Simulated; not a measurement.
```
CELL_PARAMETERS angstrom
0.00000 2.42500 2.42500
2.42500 0.00000 2.42500
2.42500 2.42500 0.00000
ATOMIC_POSITIONS crystal
Os 0.00000 0.00000 0.00000
O 0.25000 0.25000 0.25000
O 0.75000 0.75000 0.75000
```

```yaml
orbitals: PBE
datasets: hard PAW set made for 700 eV
k_mesh: 4×4×4
empty_bands: 75
response_cutoff: 200 eV
wave_cutoff: 700 eV
frequencies: contour deformation
q_→_0_term: the completed-sum build's own treatment
band_sums: completed
spin-orbit_coupling: off
```

Program: an electronic-structure code. The Kohn-Sham gap (from k = (0.25, -0.5, -0.25) to k = (0, 0, -0.5)) is 0.99 eV and the electronic dielectric constant on this mesh 14.1.

What G0W0 gap follows between the same band edges?

1.89 eV, a change of +0.91 eV. The valence edge moves by -1.12 eV (Z = 0.73) and the conduction edge by -0.21 eV (Z = 0.74).

This ran on a trial build of the method. The cell is a model at fixed atoms and needn't be the relaxed known crystal. Open d or f shells are treated without spin polarisation, so the state needn't be the lowest. Points k are given in fractions of the reciprocal vectors. The mesh is coarse, so these are values at the stated settings, not converged ones. The response is still cut, so the gap isn't quite at its basis limit. The build that completes the sums treats q → 0 its own way, which shifts gaps on a coarse mesh by up to tenths of an eV. The gap is read on the mesh, and the crystal's band edges can lie off it. Meshes this coarse can overestimate the dielectric constant by a tenth and more.
